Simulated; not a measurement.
Level of theory: DFT PBE, scalar-relativistic, plane waves, PAW. All cells share a 420 eV cutoff and Γ-centred k meshes spaced at most about 0.3 Å⁻¹ (about 0.25 or finer for metals, 2π included). Cells run with spin keep no moment; the others have no spin polarisation.

Temperature and zero-point effects are left out.

Two relaxed structures of ScSiS₃:

A.

```yaml
crystal:
  lattice:
    - [4.34890, 0.00000, 0.00000]
    - [0.00000, 4.34890, 0.00000]
    - [0.00000, 0.00000, 5.61472]
  atoms:
    - { symbol: Sc, position: [0.50000, 0.50000, 0.15753] }
    - { symbol: Si, position: [0.00000, 0.00000, 0.54571] }
    - { symbol: S, position: [0.00000, 0.50000, 0.40473] }
    - { symbol: S, position: [0.00000, 0.00000, 0.92583] }
    - { symbol: S, position: [0.50000, 0.00000, 0.40473] }
```

B.

```yaml
crystal:
  lattice:
    - [5.05886, 0.00000, 0.00000]
    - [0.00000, 5.05886, 0.00000]
    - [0.00000, 0.00000, 4.96451]
  atoms:
    - { symbol: Sc, position: [0.00000, 0.00000, 0.50000] }
    - { symbol: Si, position: [0.50000, 0.50000, 0.50000] }
    - { symbol: S, position: [0.50000, 0.00000, 0.50000] }
    - { symbol: S, position: [0.00000, 0.50000, 0.50000] }
    - { symbol: S, position: [0.00000, 0.00000, 0.00000] }
```

**Question.** Which would you expect to be lower, and how large is the difference?

**Answer.** A is lower, by 0.37 eV/atom. A has space group P4mm (No. 99), 21.2 Å³/atom and no gap on its mesh; B has space group P4/mmm (No. 123), 25.4 Å³/atom and no gap. Counting S atoms around Sc and Si (those within 1.25 times the shortest such distance or 1.15 times the sum of covalent radii, 1.27 where that leaves under three), A has Sc 4, Si 5 and B has Sc 6, Si 4. The denser one is the lower, and pressure would at first widen the difference. Both come from invented guesses.

In P4mm an odd number of electrons in the primitive cell allows no gap without spin; a larger cell or a magnetic state could open one. A magnetic state wasn't ruled out in cells without spin, among them P4mm. Cells relaxed within their symmetry can be saddle points.
